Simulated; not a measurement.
Here is a calculation.

The input input.yaml:

```yaml
crystal:
  lattice:
    - [3.41938516, 0.0, 0.0]
    - [0.0, 3.41938516, 0.0]
    - [0.0, 0.0, 3.41938516]
  atoms:
    - { symbol: Zn, position: [0.0, 0.0, 0.0] }
    - { symbol: P, position: [0.5, 0.5, 0.5] }
hamiltonian:
  xc: blyp
  pseudopotentials: { kind: paw }
kpoints:
  mp_grid: { grid: [8, 8, 8] }
  band_path:
    path:
      - [[0.0, 0.0, 0.0], [0.0, 0.5, 0.0], [0.5, 0.5, 0.0], [0.0, 0.0, 0.0], [0.5, 0.5, 0.5], [0.0, 0.5, 0.0]]
      - [[0.5, 0.5, 0.0], [0.5, 0.5, 0.5]]
    npoints: 14
scf:
  occupations: { method: fermi_dirac, width: 0.05 }
  n_extra_bands: 6
output:
  forces: true
  stress: true
  eigenvalues: true
  fatbands: false
  write_density: true
  write_potential: true
  elf: true
  volumetric_format: npy
```

Potentials or basis: built-in PAW.

Launch:

```bash
$ dft run input.yaml --threads 2 --pin off --max-ram 5632MiB --backend cpu --events-out ev --progress --plain --runs-dir out
```

Q: Predict the band gap on the k mesh.

A: None (metal or under the smearing width).

Q: What does it give for the pressure?

A: -6.6 GPa.

Levels at the corners of the path, in eV from the Fermi level:
```csv
point,band 5,band 6,band 7,band 8,band 9,band 10,band 11,band 12,band 13,band 14
Γ,-6.78,-6.78,-0.40,-0.15,-0.15,-0.15,5.88,5.88,10.61,10.61
X,-6.90,-6.77,-5.71,1.15,1.15,4.03,4.16,6.31,6.31,7.23
M,-6.69,-6.44,-3.78,-3.78,-1.96,1.56,7.89,7.89,8.64,9.48
Γ,-6.78,-6.78,-0.40,-0.15,-0.15,-0.15,5.88,5.88,10.61,10.61
R,-6.69,-6.69,-1.62,-1.62,-1.62,0.81,1.48,1.48,1.48,17.05
X,-6.90,-6.77,-5.71,1.15,1.15,4.03,4.16,6.31,6.31,7.23
M,-6.69,-6.44,-3.78,-3.78,-1.96,1.56,7.89,7.89,8.64,9.48
R,-6.69,-6.69,-1.62,-1.62,-1.62,0.81,1.48,1.48,1.48,17.05
```

Caveat: the PAW data sets come from PBE, with cores solved anew for the run's functional, which leaves a small shift of forces and pressure.

Cost: the BLYP band structure behind this (2 atoms in its input) took 1.4 s of wall time on 2 threads of Arm Neoverse V2, with a peak memory of 0.3 GiB. The host was shared, so the time is rough. The program was a development build.
